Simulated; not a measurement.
YbO: changes ranked by their effect on the pressure

```xyz
2
Lattice="0.0000 2.4093 2.4093 2.4093 0.0000 2.4093 2.4093 2.4093 0.0000" Properties=species:S:1:pos:R:3 pbc="T T T"
Yb    0.0000    0.0000    0.0000
O     2.4093    2.4093    2.4093
```

Atom numbers follow the list: Yb1, O2.

The cell was built from the rocksalt type and relaxed in the same program, and has space group Fm-3m; it needn't be a known or the stable phase.

Semilocal functionals without a Hubbard term describe localised f shells poorly; where the shell is localised, the real material differs.

These are results of DFT, PBE, all-electron LAPW, scalar-relativistic, not measurements.

Numerical set-up: a Γ-centred 15×15×15 k mesh, Fermi–Dirac smearing of 0.05 eV, basis error target 0.25 meV/atom, no spin polarisation.

Spin–orbit coupling is off unless a change turns it on.

In this reference run the pressure is 0.0 GPa (positive in compression). Each change below is made alone, on the same k mesh, with fractional coordinates held unless an atom is moved; x, y and z are the Cartesian axes.

Question: One change shifts the pressure by -1.2 GPa. Which?
A. functional r2scan
B. spin-orbit coupling on
C. volume scaled by 1.025
D. functional lda
E. no relativity
F. functional pbesol

Answer: B. The others give: no relativity, +17.9 GPa; functional pbesol, -6.6 GPa; functional lda, -11.7 GPa; volume scaled by 1.025, -2.6 GPa; functional r2scan, -3.8 GPa.

Cost: 7 timed runs behind this (inputs of 2 atoms) needed 23 s to 4.2 min of wall time each (median 36 s), on one thread of Intel Xeon 6975P-C (Granite Rapids), where recorded. Launch command of the longest: `dft run input.yaml --threads 1 --pin off --max-ram 2048MiB --backend cpu --events-out ev --progress --plain --runs-dir out`. Some hosts were shared, so the times are rough. The program was a development build.
